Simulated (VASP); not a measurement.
## TaS2: single point with PBE+D3(BJ)

Slab: TaS2, a slab with vacuum.

```
CELL_PARAMETERS angstrom
3.34386 0.00000 0.00000
-1.67193 2.89587 0.00000
0.00000 0.00000 23.66912
ATOMIC_POSITIONS crystal
Ta 0.00000 0.00000 0.25528
S 0.33333 0.66667 0.32044
S 0.66667 0.33333 0.19012
```

The cell was built by a generator and needn't be a form met in nature.

The cell isn't the ideal one: the lower layer alone in the bilayer's cell.

```json
{
  "Program": "VASP 6.6.1",
  "Task": "single point",
  "Functional": "PBE",
  "Dispersion": "D3(BJ)",
  "Potentials or basis": "VASP PAW PBE potentials, release 64 (Ta_pv, S)",
  "Cutoff": "520 eV",
  "k mesh": "12 × 12 × 1",
  "Occupations": "gaussian, width 0.1 eV",
  "Spin": "no spin polarisation"
}
```

```json
{
  "Largest force": "0.013 eV/Å",
  "Band gap on the k mesh": "none (metal or under the smearing width)",
  "Dispersion energy per atom": "-0.285 eV"
}
```

Forces in eV/Å, atoms in the order of the input:
```
Ta   0.000  0.000  0.000
S    0.000  0.000 -0.013
S    0.000  0.000  0.013
```

Levels at points of the mesh, in eV from the Fermi level:
```csv
k point,band 8,band 9,band 10,band 11,band 12,band 13,band 14,band 15
"(0.00, 0.00, 0.00)",-3.81,-2.71,-0.72,-0.72,0.13,0.13,0.31,3.97
"(0.50, 0.00, 0.00)",-4.40,-3.87,-2.88,-1.94,-1.17,2.54,3.12,4.54
```

Wall time 110 s on 1 thread of Intel(R) Xeon(R) 6975P-C (Granite Rapids) (shared host), peak memory 0.39 GiB.

Spin-orbit coupling is left out, which matters for the levels of Ta.
